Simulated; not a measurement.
PbFBr as a Janus 1T monolayer was relaxed with 5 functionals, cell and atoms free, the symmetry of the start kept (meshes: PBE 12×12×1, r2SCAN 6×6×1, PBEsol 6×6×1, LDA 6×6×1, HSE06 6×6×1). All values are calculated for a non-magnetic cell, which may be hypothetical.

The LDA result:
```xyz
3
Lattice="4.0261 0.0000 0.0000 -2.0131 3.4867 0.0000 0.0000 0.0000 29.3377" Properties=species:S:1:pos:R:3 pbc="T T F"
Pb    0.0000    0.0000    9.3555
F     0.0000    2.3245   10.1239
Br    2.0131    1.1622    7.5206
```
Two periodic directions, a and b.

In-plane lattice: a = 4.026 Å, b = 4.026 Å, γ = 120.0°; thickness between the outer nuclei 2.60 Å. Around Pb lie 3 F at 2.45 Å and 3 Br at 2.96 Å; around F lie 3 Pb at 2.45 Å; around Br lie 3 Pb at 2.96 Å.

**Question.** What lattice does r2SCAN give?

**Answer.** a = 4.137 Å; the area differs by +5.6 % from LDA's. Pb is surrounded by 3 F at 2.50 Å and 3 Br at 3.01 Å; F is surrounded by 3 Pb at 2.50 Å; Br is surrounded by 3 Pb at 3.01 Å.

**Question.** How does the cell change with PBEsol?

**Answer.** a = 4.088 Å; the area differs by +3.1 % from LDA's. Pb is surrounded by 3 F at 2.49 Å and 3 Br at 2.99 Å; F is surrounded by 3 Pb at 2.49 Å; Br is surrounded by 3 Pb at 2.99 Å.

**Question.** Held at the r2SCAN cell, what mean stress do LDA and PBE find, and does its sign point to their own minimum?

**Answer.** Yes. LDA -1.74 N/m, and its relaxed area is -5.3 % from r2SCAN's; PBE +0.75 N/m, and its relaxed area is +1.4 % from r2SCAN's. Compression counts positive, so a positive stress asks for a larger cell.

Wall time of the runs with 3 atoms in the input: LDA single point, 4.5 s; PBE band structure, 6.5 s; PBEsol relaxation, 8.3 s; LDA relaxation, 9.8 s; r2SCAN relaxation, 20 s; PBE relaxation, 34 s; HSE06 relaxation, 8.2 min. They ran on 4 threads of Arm Neoverse V2. Launch command: `dft run input.yaml --threads 4 --pin off --max-ram 5529MiB --backend cpu --events-out ev --progress --plain --runs-dir out`. This isn't a like-for-like benchmark. The hosts were shared, and the program was a development build.
